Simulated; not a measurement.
# Relaxation of NaYbO2 (NaFeO2-type structure), step by step

Level of theory: DFT, PBEsol, scalar-relativistic, collinear spin; plane waves to 420 eV with PAW datasets, Γ-centred 12×12×12 mesh, 0.05 eV Gaussian smearing; PAW files: the program's generated set soft_2.

The cell came from substitution into a structure type; whether the compound takes it is for experiment to say.

```yaml
crystal:
  lattice:
    - [1.6372681728, 0.9452772203, 5.9439082452]
    - [-1.6372681728, 0.9452772203, 5.9439082452]
    - [0.0, -1.8905544406, 5.9439082452]
  atoms:
    - { symbol: Na, position: [0.5, 0.5, 0.5] }
    - { symbol: Yb, position: [0.0, 0.0, 0.0], spin: 1.0 }
    - { symbol: O, position: [0.2667, 0.2667, 0.2667] }
    - { symbol: O, position: [0.7333, 0.7333, 0.7333] }
basis:
  ecutwfc: 420
  ecutrho_ratio: 4
kpoints:
  mp_grid: { grid: [12, 12, 12] }
hamiltonian:
  xc: pbesol
scf:
  occupations: { method: gaussian, width: 0.05 }
output:
  forces: true
  stress: true
  eigenvalues: true
  populations: true
magnetization:
  spin_polarized: true
relax:
  f_tol: 0.01
  max_steps: 60
  cell: { stress_tol: 0.04 }
```

Launched as:
```sh
dft run input.yaml --threads 4 --pin off --max-ram 8192MiB --backend cpu --events-out ev --progress --plain --runs-dir out
```

Positions (Å) and forces (eV/Å) at the first step:

```xyz
4
Lattice="1.637 0.945 5.944 -1.637 0.945 5.944 0.000 -1.891 5.944" Properties=species:S:1:pos:R:3:forces:R:3 pbc="T T T"
Na    0.000    0.000    8.916    0.000    0.000    0.000
Yb    0.000    0.000    0.000    0.000    0.000    0.000
O     0.000    0.000    4.756    0.000    0.000   -0.240
O     0.000    0.000   13.076    0.000    0.000    0.240
```

Q: Where does the relaxation end?

A: After 6 further evaluations the energy is 38.5 meV/atom lower and the largest force component 0.001 eV/Å; space group R-3m.
```xyz
4
Lattice="1.664 0.961 5.469 -1.664 0.961 5.469 0.000 -1.922 5.469" Properties=species:S:1:pos:R:3 pbc="T T T"
Na    0.000    0.000    8.203
Yb    0.000    0.000    0.000
O     0.000    0.000    4.315
O     0.000    0.000   12.091
```

The course:

```tsv
step	E − E(end) (meV/atom)	largest force component (eV/Å)	P (GPa)	a (Å)	b (Å)	c (Å)	accepted
1	38.54	0.240	-0.81	6.237	6.237	6.237	yes
2	6.75	0.193	-1.46	5.971	5.971	5.971	yes
3	-0.38	0.034	-0.15	5.813	5.813	5.813	yes
4	-0.54	0.000	0.00	5.810	5.810	5.810	yes
5	0.03	0.000	-0.10	5.810	5.810	5.810	yes
6	-0.08	0.001	0.01	5.796	5.796	5.796	yes
7	0.00	0.001	0.00	5.796	5.796	5.796	yes
```

Late in the path the plane-wave basis is renewed for the changed cell, which shifts energy and pressure at the same geometry (Pulay error), so rows before the renewal hold an offset.

Step 2 in full:

```xyz
4
Lattice="1.665 0.961 5.653 -1.665 0.961 5.653 0.000 -1.923 5.653" Properties=species:S:1:pos:R:3:forces:R:3 pbc="T T T"
Na    0.000    0.000    8.480    0.000    0.000    0.000
Yb    0.000    0.000    0.000    0.000    0.000    0.000
O     0.000    0.000    4.501    0.000    0.000   -0.193
O     0.000    0.000   12.459    0.000    0.000    0.193
```

Cost: 91 s on 4 threads of Arm Neoverse V2, with other jobs on the host, peak memory 0.72 GiB.

 Scalar-relativistic only: spin–orbit splittings of the heavy atoms' levels are missing. No antiparallel order was tried.
